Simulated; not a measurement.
# Relaxing chromium (diamond)

These are results of DFT, LDA (PW92), plane waves (420 eV) with PAW, scalar-relativistic, not measurements. The PAW files were generated under PBE, with cores re-solved for the functional.

k-point mesh 11×11×11, Fermi-Dirac smearing 0.1 eV, no spin polarisation. Cell and atoms relax.

Starting structure:

```
Cr
1.0
     0.00000    2.52977    2.52977
     2.52977    0.00000    2.52977
     2.52977    2.52977    0.00000
Cr
2
Direct
  0.12500 0.12500 0.12500
  0.87500 0.87500 0.87500
```

Problem. The pressure at the start is -7.6 GPa. By how much does the volume change?

Solution. From 16.19 to 15.09 Å³ per atom, -6.8 %. The final cell has a = 4.943 Å.

Problem. How much energy does the relaxation gain?

Solution. 27.6 meV per atom.

Path of the relaxation (the plane waves are chosen anew near the end, which can shift the energy a little):

```csv
step,E − E(final) (meV/atom),V (Å³/atom),P (GPa),max force (eV/Å)
0,27.60,16.190,-7.60,0.000
1,6.05,15.598,-3.82,0.000
2,-0.30,15.043,0.42,0.000
3,-0.34,15.095,0.00,0.000
4,0.00,15.095,-0.03,0.000
```

Spin polarisation is off here; a magnetic state may lie lower.

The run behind this (2 atoms in its input) took 4.9 s on 2 threads (processor not recorded). The program was a development build.
